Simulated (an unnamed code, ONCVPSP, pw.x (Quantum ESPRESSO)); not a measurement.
**Equation-of-state test of one ONCV potential (B (Z = 5))**

- Element: B (Z = 5)
- Generator: ONCVPSP 4.0.1.1 (patched build)
- Type: optimised norm-conserving Vanderbilt (ONCV)
- Functional: PBE
- Relativity: scalar-relativistic
- Frozen core: [He]
- Valence charge: 3
- Reference configuration: 2s2 2p1
- Partial waves: 2s: rc 1.15 bohr, ncon 4, nbas 7, qcut 6.9 1/bohr, 1 projector; 2p: rc 3.10 bohr, ncon 5, nbas 10, qcut 3.9 1/bohr, 2 projectors, debl 4 Ha; d scattering state at 0.23 Ha: rc 3.05 bohr, ncon 3, nbas 8, qcut 2.9 1/bohr, 2 projectors, debl 2.8 Ha
- Local potential: polynomial inside 0.90 bohr (lpopt 3, dvloc0 2 Ha)
- Core correction: none

Atomic tests: cutoffs needed: 12 Ha and 17 Ha (the cutoffs (Ha) at which the residual kinetic energy of the hardest occupied pseudo-wave falls to 1 and 0.1 mHa per electron) The cutoffs count occupied waves only; projector 2 of the p channel, the hardest unoccupied one, needs 37 Ha at the loose tolerance.; ghost test: no bound ghost flagged; no localised positive-energy state flagged; largest excitation error: +335 meV (all-electron minus pseudo) for 2s1 2p0, out of 4 test configurations.

Crystal test: fcc B in pw.x 7.5, no spin, 18³ k-points, Fermi–Dirac smearing 0.01 Ry, cutoffs 40/160 Ry. The lattice is a test structure that the element need not adopt, and mesh and smearing are coarse.

pw.x input:

```
&control
  calculation='scf', prefix='x', pseudo_dir='./', outdir='./tmp', tstress=.true., disk_io='none'
/
&system
  ibrav=0, nat=1, ntyp=1, ecutwfc=40, ecutrho=160, nbnd=8,
  occupations='smearing', smearing='fd', degauss=0.01
/
&electrons
  conv_thr=1e-09, mixing_beta=0.4, electron_maxstep=70
/
ATOMIC_SPECIES
B 1.0 B.UPF
CELL_PARAMETERS angstrom
  0.00000000 1.43403007 1.43403007
  1.43403007 0.00000000 1.43403007
  1.43403007 1.43403007 0.00000000
ATOMIC_POSITIONS crystal
B 0.0000 0.0000 0.0000
K_POINTS automatic
18 18 18 0 0 0
```

```bash
pw.x < B.scf.in > B.scf.out
```

Q: How does the run end?

A: It converges; the pressure is -157.48 GPa against -0.40 GPa from all-electron LAPW. The largest radius (3.10 bohr) exceeds half the bond length (1.92 bohr), so the spheres overlap, which is one possible source of error among others. The pseudo pressure rises with volume over part of the range, a mechanical instability. A pressure error of this size marks a broken potential; the numbers have no physical meaning. The log shows:

```
     using ibrav=0 with symmetry is DISCOURAGED, use correct ibrav instead
     lattice parameter (alat)  =       3.8324  a.u.
     unit-cell volume          =      39.8017 (a.u.)^3
     number of electrons       =         3.00
     number of Kohn-Sham states=            8
     kinetic-energy cutoff     =      40.0000  Ry
     charge density cutoff     =     160.0000  Ry
     scf convergence threshold =      1.0E-09
     Exchange-correlation= PBE
     number of k points=   195  Fermi-Dirac smearing, width (Ry)=  0.0100
     iteration #  1     ecut=    40.00 Ry     beta= 0.40
     total energy              =      -5.85521118 Ry
     estimated scf accuracy    <       0.00335819 Ry
     iteration #  2     ecut=    40.00 Ry     beta= 0.40
     total energy              =      -5.85582267 Ry
     estimated scf accuracy    <       0.00118046 Ry
     iteration #  3     ecut=    40.00 Ry     beta= 0.40
     total energy              =      -5.85586385 Ry
     estimated scf accuracy    <       0.00000136 Ry
     iteration #  4     ecut=    40.00 Ry     beta= 0.40
     total energy              =      -5.85586428 Ry
     estimated scf accuracy    <       0.00000019 Ry
     iteration #  5     ecut=    40.00 Ry     beta= 0.40
     total energy              =      -5.85586428 Ry
     estimated scf accuracy    <          3.4E-09 Ry
     iteration #  6     ecut=    40.00 Ry     beta= 0.40
     the Fermi energy is    13.8931 ev
!    total energy              =      -5.85586429 Ry
     estimated scf accuracy    <          5.6E-11 Ry
     smearing contrib. (-TS)   =      -0.00104922 Ry
     The total energy is F=E-TS. E is the sum of the following terms:
     one-electron contribution =       3.94580854 Ry
     hartree contribution      =       0.01069560 Ry
     xc contribution           =      -2.19786628 Ry
     ewald contribution        =      -7.61345293 Ry
     convergence has been achieved in   6 iterations
          total   stress  (Ry/bohr**3)                   (kbar)     P=    -1574.82
     Message from routine punch:
     Nothing written, as per user request (disk_io='none')
```

Time and hardware: one of the runs behind this, made with ONCVPSP, took 3.9 s of wall time on one thread of Arm Neoverse N1. The command was `oncvpsp.x < B.dat > B.out`. The machine was shared with other jobs, which can slow a run.
